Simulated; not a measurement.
The guess for Y2F was proposed by analogy with related compounds (P-3m1, No. 164). Its size is a guess.

```
CELL_PARAMETERS angstrom
3.50000 0.00000 0.00000
-1.75000 3.03109 0.00000
0.00000 0.00000 5.30000
ATOMIC_POSITIONS crystal
Y 0.33333 0.66667 0.23000
Y 0.66667 0.33333 0.77000
F 0.00000 0.00000 0.00000
```

Level of theory: DFT PBE, scalar-relativistic, plane waves, PAW. Cutoff 420 eV, Gaussian smearing, Γ-centred meshes. Cell and atoms relax first on a coarse mesh, the cell is then made exact in the group found at 0.06 to 0.08 Å, and last on a converged mesh; the steps can't lower the symmetry of their start. No spin polarisation.

A guess keeps its type if space group and coordination stay and the shape of the cell changes little (axis ratios within about 15 %, angles within 6°); the volume may change.

**Question.** Will the relaxed cell still be of the starting type?

**Answer.** It keeps its type. The symmetry stays P-3m1 (No. 164). The end has the anti-cadmium iodide type. The volume per atom grows by 19.3 %, from 18.7 to 22.4 Å³. The shortest distance goes from 2.36 Å (Y–F) to 2.59 Å (Y–F). The ratio c/a of the conventional cell changes by a factor of 1.00. Counting neighbours within 15 % of an atom's shortest distance, the start has F 6, Y 3 and the end F 6, Y 3.

The last run used a 12×12×6 mesh (in the run's order of axes) for its 3-atom cell and Gaussian smearing of 0.10 eV. An odd number of electrons in the primitive cell allows no gap without spin; a larger cell or a magnetic state could open one. Symmetry constrained the relaxation, so the result can be a saddle point. Another cell of the same search, in Pn-3m, lies 151 meV/atom lower, so this cell isn't the stable form at this level.

Wall-clock times, where recorded: PBE single point (2 runs, 3 atoms), 3.4 to 3.8 s each; PBE cell relaxation (3 runs, 3 to 6 atoms), 6.3 to 13 s each. They ran on one thread of Intel Xeon 6975P-C (Granite Rapids). Launch command: `dft run input.yaml --threads 1 --pin off --max-ram 2560MiB --backend cpu --events-out ev --progress --plain --runs-dir out`. The times give a sense of scale, and aren't a controlled comparison. The hosts were shared with other jobs. The program was a development build.
